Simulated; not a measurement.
Level of theory: DFT PBE, scalar-relativistic, plane waves, PAW. Settings: cutoff 420 eV, Γ-centred meshes spaced at most about 0.3 Å⁻¹, and about 0.25 Å⁻¹ or finer for metals (2π included), Gaussian smearing. No spin polarisation in the final relaxations.

These are static total energies at zero pressure.

Compare these two cells of LuAs, each relaxed at this level.

A.

```xyz
4
Lattice="0.0000 3.5122 3.5122 3.5122 0.0000 3.5122 3.5122 3.5122 0.0000" Properties=species:S:1:pos:R:3 pbc="T T T"
Lu    3.5122    3.5122    3.5122
Lu    5.2683    5.2683    5.2683
As    0.0000    0.0000    0.0000
As    1.7561    1.7561    1.7561
```

B.

```xyz
4
Lattice="4.4266 0.0000 0.0000 0.0000 4.4266 0.0000 0.0000 0.0000 7.3926" Properties=species:S:1:pos:R:3 pbc="T T T"
Lu    2.2133    2.2133    3.6963
Lu    0.0000    0.0000    3.6963
As    0.0000    0.0000    6.2719
As    0.0000    0.0000    1.1208
```

**Question.** Which form is favoured at zero pressure, and by what margin per atom?

**Answer.** A is lower, by 0.75 eV/atom. A has the NaTl (B32) type, space group Fd-3m (No. 227), 21.7 Å³/atom and no gap on its mesh; B has space group P4/mmm (No. 123), 36.2 Å³/atom and no gap. Counting As atoms around Lu (those within 1.25 times the shortest such distance or 1.15 times the sum of covalent radii, 1.27 where that leaves under three; a plus sign parts nearer from farther groups; the shortest distance is added where it exceeds 1.18 times the sum of covalent radii; a slash parts the counts of unlike sites), A has Lu 4+6 and B has Lu 2/8 from 4.1 Å. B holds As–As pairs (shortest 2.24 Å); in A the shortest As–As distance is 3.04 Å. The denser one is the lower, and pressure would at first widen the difference. In A, Lu has 4 As at 3.04 Å, 4 Lu at 3.04 Å and 6 As at 3.51 Å; around As lie 4 Lu at 3.04 Å, 4 As at 3.04 Å and 6 Lu at 3.51 Å. In B, Lu on its first site is surrounded by 4 Lu at 3.13 Å; Lu on its second site is surrounded by 2 As at 2.58 Å and 4 Lu at 3.13 Å; As is surrounded by 1 As at 2.24 Å and 1 Lu at 2.58 Å. Both come from invented guesses. A third cell relaxed alike, in F-43m, lies 0.72 eV/atom below the lower of the two.

Cells relaxed within their symmetry can be saddle points.

Timing: 3 of the runs behind this (PBE cell relaxation; inputs of 2 to 4 atoms) needed 32 s to 2.6 min of wall time each, on one thread of Intel Xeon Platinum 8375C (Ice Lake). Launch command: `dft run input.yaml --threads 1 --pin off --max-ram 2560MiB --backend cpu --events-out ev --progress --plain --runs-dir out`. The hosts were shared, so the times are rough. The program was a development build.
